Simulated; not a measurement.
# Two states of LiAl$_{2}$VO$_{6}$

```yaml
crystal:
  lattice:
    - [6.88219, 0.00000, 0.00000]
    - [-0.29499, 4.98564, 0.00000]
    - [0.00000, 0.00000, 19.89282]
  atoms:
    - { symbol: Li, position: [0.99054, 0.54062, 0.57052] }
    - { symbol: Al, position: [0.99277, 0.05488, 0.49990] }
    - { symbol: Al, position: [0.99450, 0.57343, 0.42729] }
    - { symbol: O, position: [0.12716, 0.74632, 0.49326] }
    - { symbol: O, position: [0.12907, 0.24779, 0.43315] }
    - { symbol: O, position: [0.11930, 0.17074, 0.57157] }
    - { symbol: O, position: [0.85127, 0.90161, 0.57271] }
    - { symbol: O, position: [0.86568, 0.36713, 0.49386] }
    - { symbol: O, position: [0.86223, 0.89048, 0.43625] }
    - { symbol: V, position: [0.48701, 0.54235, 0.57004] }
```

Method: r2SCAN, dipole correction along c; PAW, plane waves to 500 eV, 3×4×1 (shifted by 0, 0.5, 0 steps) mesh, fermi-dirac occupations (width 0.1 eV), atoms fixed.

State A: no moments (no spin polarisation). State B: O4 down, O5 down, O6 down, O7 down, O8 down, O9 down, V10 up (collinear spin).

**Question.** Which state is lower, and how do they differ?

**Answer.** State B is lower by 355.8 meV an atom at zero smearing; in free energy at this smearing B lies -343.8 meV an atom from A.

```csv
state,free energy (meV/atom),largest moment in a small sphere (μB),net moment (μB/cell),gap on mesh (eV),pressure (GPa),largest force (eV/Å)
A,343.8,0.00,0.00,0.04 (under the smearing),-1.5,4.23
B,0.0,3.15,0.00,0.14,-1.0,4.33
```

Origin: a slab in vacuum, so it need not be a known compound. Caveats: the exchange-correlation potential is rough where the density is thin; semilocal functionals often miss the gap of such magnets; the k mesh is coarse if the cell is a metal; atoms or cell far from equilibrium; the gap is not wide against the smearing; stress is the mean over slab and vacuum; correlation that this level lacks may open a gap in such a compound.

Run times: of two timed runs behind this (inputs of 10 atoms), the shorter took 81 s of wall time and the longer 4 min, on 4 threads (processor not recorded). The program was a development build.
